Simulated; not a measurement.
Theory: DFT PBE, scalar-relativistic, plane waves, PAW. Several structures of AlB₂N₃ were relaxed, and the powder pattern of one of them was computed from 10° to 70° in 2θ (λ = 1.5406 Å; lines under 1 % are left out).

Cu Kα1 powder pattern (kinematic, no thermal factors).
2θ (°) (relative intensity): 17.60 (12), 26.53 (100), 38.32 (6), 39.39 (37), 42.46 (15), 47.22 (10), 53.32 (21), 54.63 (6), 60.52 (3), 68.69 (5), 69.29 (13)

Task: Which structure gives it?
1. Space group P-1 (No. 2), triclinic, a = 4.666 Å, b = 4.666 Å, c = 7.037 Å, α = 92.8°, β = 90.6°, γ = 119.8°. Al has 3 N at 1.82–1.88 Å and 1 N at 2.08 Å; B on its first site is surrounded by 3 N at 1.45–1.52 Å; around N on its first site lie 2 B at 1.45 Å and 1 Al at 1.82 Å; 3 more sites not described.
2. Space group Cm (No. 8), monoclinic, a = 4.641 Å, b = 7.935 Å, c = 3.237 Å, β = 113.2°. Al has 4 N at 1.84–1.99 Å; around B lie 3 N at 1.44–1.52 Å; N on a site of symmetry 1 is surrounded by 2 B at 1.44–1.45 Å and 1 Al at 1.84 Å; 1 more site not described.
3. Space group P6_3/mmc (No. 194), hexagonal, a = 2.770 Å, c = 21.665 Å. Al is surrounded by 3 N at 1.60 Å; around B lie 3 N at 1.60 Å; around N on a site of symmetry -6m2 lie 3 Al at 1.60 Å; 1 more site not described.
4. Space group P3m1 (No. 156), trigonal, a = 2.710 Å, c = 10.071 Å. Around Al lie 3 N at 1.66 Å; B on its first site has 3 N at 1.57 Å; around N on its first site lie 3 Al at 1.66 Å; 3 more sites not described.

Result: 4. Its strongest line, at 2θ = 26.53°, has d = λ/(2 sin θ) = 3.357 Å and is the (0 0 3) reflection of the conventional P3m1 cell with a = 2.710 Å, c = 10.071 Å. The others have their strongest lines at 12.6° (1); 30.0° (2); 24.6° (3).

The cells needn't be stable.
